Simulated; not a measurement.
Input

```yaml
crystal:
  lattice:
    - [2.4738161548, 0.0, 0.0]
    - [-1.2369080774, 2.1423876344, 0.0]
    - [0.0, 0.0, 11.9754475453]
  atoms:
    - { symbol: C, position: [0.0, 0.0, 0.25] }
    - { symbol: C, position: [1.0, 1.0, 0.75] }
    - { symbol: C, position: [0.3333333333, 0.6666666667, 0.25] }
    - { symbol: C, position: [0.6666666667, 0.3333333333, 0.75] }
hamiltonian:
  xc: blyp
  pseudopotentials:
    kind: paw
    paw:
      C: "pseudopotentials/C.paw"
basis:
  ecutwfc: 420
  fft_grid_basis: typed
kpoints:
  mp_grid: { grid: [14, 14, 3], shift: [0, 0, 0] }
magnetization:
  spin_polarized: false
scf:
  occupations: { method: fermi_dirac, width: 0.05 }
```

Terminal output

```
Engine: dft, aarch64-unknown-linux-gnu
Pseudopotentials: kind: paw
Pseudopotential: C, paw, valence charge 4, recommended cutoff 420 eV (normal) 
Functional definition: BLYP
  parameter beta = 0.0042
  parameter a = 0.04918
  parameter b = 0.132
  parameter c = 0.2533
  parameter d = 0.349
  exchange = b88_x(beta = beta)
  correlation = lyp_c(a = a, b = b, c = c, d = d)
Crystal: 4 atoms, lattice volume = 63.468 Å³
Basis set: ecut = 420 eV, 1199 PW (Γ), exchange–correlation on 36×36×162 points (8 copies of the dense FFT grid, shifted against one another)
Bands: 12, of which v1, the nominal top of the filled ones, is band 8 counted from 1 (7 counted from 0)
Symmetry: 24 space group operations
Space group: P63/mmc (ITA 194), of the structure as read, at distance tolerance 4.0e-5 Å
k-points: 48 of 588
Non-local potential: C, projectors of the file, l = 0: 2, l = 1: 2, l = 2: 1
PAW form: soft (Blöchl's): semilocal exchange-correlation on the pseudo side does not see the compensation charge
PAW frozen core: C, regenerated for the run's functional, and the local potential with it (the file was generated under x = pbe(κ = 0.804, μ = 0.2195149727645171), c = pbe(β = 0.06672455060314922))
PAW one-centre angular grid: C, 110 points (default); XC on 64 Gauss nodes
Initial density: superposition of atomic densities (neutral atoms: chi_scale 0, normalization atom), corrected by the library's trained network
Initial wavefunctions: pseudopotential atomic-orbital guess
Functional: x = b88, c = lyp
SCF iter   1: F=—  HF=-1007.238737 eV  |F-HF|=—  |Δ(HF+E_count)|=         —  Δρ=1.01e-2  dr2=4.33e-2  ethr=1.77e-3  ⟨swp⟩=5.6  Hψ=3515  notcnv=0
SCF iter   2: F=—  HF=-1007.221493 eV  |F-HF|=—  |Δ(HF+E_count)|=   1.72e-2  Δρ=3.57e-3  dr2=3.66e-3  ethr=2.71e-4  ⟨swp⟩=2.7  Hψ=1487  notcnv=0
SCF iter   3: F=—  HF=-1007.220389 eV  |F-HF|=—  |Δ(HF+E_count)|=   1.10e-3  Δρ=6.67e-4  dr2=9.88e-5  ethr=2.29e-5  ⟨swp⟩=2.7  Hψ=1069  notcnv=0
SCF iter   4: F=—  HF=-1007.220394 eV  |F-HF|=—  |Δ(HF+E_count)|=   5.26e-6  Δρ=4.53e-5  dr2=3.00e-7  ethr=6.17e-7  ⟨swp⟩=2.1  Hψ=833  notcnv=0
iter 5 did not close the SCF: its close was put off for the readings that it lacked (scf_convergence_deferred on its scf_iter line)
SCF iter   5: F=-1007.220394 eV  HF=-1007.220394 eV  |F-HF|=6.52e-9  |Δ(HF+E_count)|=   4.09e-7  Δρ=6.07e-6  dr2=1.51e-8  ethr=1.87e-9  ⟨swp⟩=2.1  Hψ=949  notcnv=0
SCF iter   6: F=-1007.220394 eV  HF=-1007.220394 eV  |F-HF|=5.97e-9  |Δ(HF+E_count)|=  2.11e-10  Δρ=4.00e-6  dr2=8.52e-9  ethr=9.42e-11  ⟨swp⟩=1.0  Hψ=1728  notcnv=0
SCF 1 converged in 6 iterations: F = -1007.220394 eV  dr2 = 8.52e-9
SCF converged after 6 iterations
Free energy (F): -1007.220394 eV
Harris-Foulkes:  -1007.220394 eV  (|F-HF|=5.97e-9)
Internal energy: -1007.220393 eV  (E = F + TS)
E sigma→0 (E₀):  -1007.220394 eV
Entropy (-TS):   -0.000001 eV (-0.000 meV/atom)
Fermi energy:    2.340196 eV
--- Per-component energies (eV) ---
  E_band       = -108.130704
  E_kinetic    = 364.221844
  E_local      = -1494.093119  (includes V_loc(G=0)·N_el)
  E_nonlocal   = 112.224721
  E_hartree    = 585.207947
  E_xc         = -188.011522
  E_vxc        = -232.127182  (∫ρ·V_xc dr)
  E_paw        = -405.021293  (= ΣΔE_a)
  E_vpaw       = -28.773086  (= ΣTr[D̂ρ^β])
  E_aug_tail   = 0.000032  (compensation charges beyond the density's cutoff)
  E_ewald      = 18.244379
  E_core_change = 0.006618  (= ΣΔE_core)
  E_smearing   = -0.000001  (= −TS)
  E_closure    = -0.000000  (closes the sum)
  Σ components = -1007.220394   (vs F -1007.220394, Δ=0.00e0)
```

Run time: a run of the calculation behind this (4 atoms in its input) took 1 s (wall time) on 4 threads (processor not recorded). The program was a development build.
